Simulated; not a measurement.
Theory: DFT PBE, scalar-relativistic, plane waves, PAW. Settings: cutoff 420 eV, Γ-centred meshes spaced at most about 0.3 Å⁻¹, and about 0.25 Å⁻¹ or finer for metals (2π included), Gaussian smearing. No spin polarisation.

Each guess is relaxed in cell and atoms at zero pressure, on a coarse mesh first where it starts far from rest and then on a converged one. The steps can't lower the symmetry of the start, but it can rise. Energies are static (0 K, no zero-point motion).

Two unrelaxed guesses for ZrSn₂S₃:

A.

```
Zr Sn S
1.0
     3.56676    0.00000    0.00000
     0.00000    3.56676    0.00000
     0.00000    0.00000   10.79885
Zr Sn S
1 2 3
Direct
  0.50000 0.50000 0.00000
  0.50000 0.50000 0.32482
  0.50000 0.50000 0.67518
  0.00000 0.00000 0.83907
  0.00000 0.00000 0.16093
  0.00000 0.00000 0.50000
```

B.

```
Zr Sn S
1.0
     4.09866    0.00000    0.00000
    -2.04933    3.54954    0.00000
     0.00000    0.00000   10.11082
Zr Sn S
1 2 3
Direct
  0.00000 0.00000 0.00000
  0.33333 0.66667 0.66867
  0.66667 0.33333 0.33133
  0.33333 0.66667 0.16576
  0.66667 0.33333 0.83424
  0.00000 0.00000 0.50000
```

**Question.** Do they relax into the same structure? If not, which is lower?

**Answer.** No. B ends lower, by 183 meV/atom. A: P4/mmm at 22.9 Å³/atom → P4/mmm at 20.5 Å³/atom; B: P-3m1 at 24.5 Å³/atom → P-3m1 at 23.9 Å³/atom. Counting S atoms around Sn and Zr (those within 1.25 times the shortest such distance or 1.15 times the sum of covalent radii, 1.27 where that leaves under three; a plus sign parts nearer from farther groups; the shortest distance is added where it exceeds 1.18 times the sum of covalent radii), the end of A has Zr 8, Sn 4+4 from 2.9 Å and the end of B has Zr 6, Sn 3. End of A. Conventional cell: a = 3.354 Å, c = 10.923 Å. Around Zr lie 8 S at 2.78 Å, 4 Zr at 3.35 Å and 2 Sn at 3.72 Å; Sn has 4 S at 2.94 Å, 4 S at 3.29 Å, 5 Sn at 3.35–3.48 Å and 1 Zr at 3.72 Å; S on a site of symmetry 4mm is surrounded by 4 Zr at 2.78 Å, 1 S at 2.89 Å, 4 Sn at 3.29 Å and 4 S at 3.35 Å; 1 more site not described. End of B. Conventional cell: a = 3.607 Å, c = 12.740 Å. Around Zr lie 6 S at 2.58 Å; around Sn lie 3 S at 2.84 Å; S on a site of symmetry 3m has 3 Zr at 2.58 Å; 1 more site not described.

Ends held by symmetry can be saddle points. Weakly bound directions are ill-defined at this level, which has no dispersion term (P-3m1), and this can change margins and order among such cells.
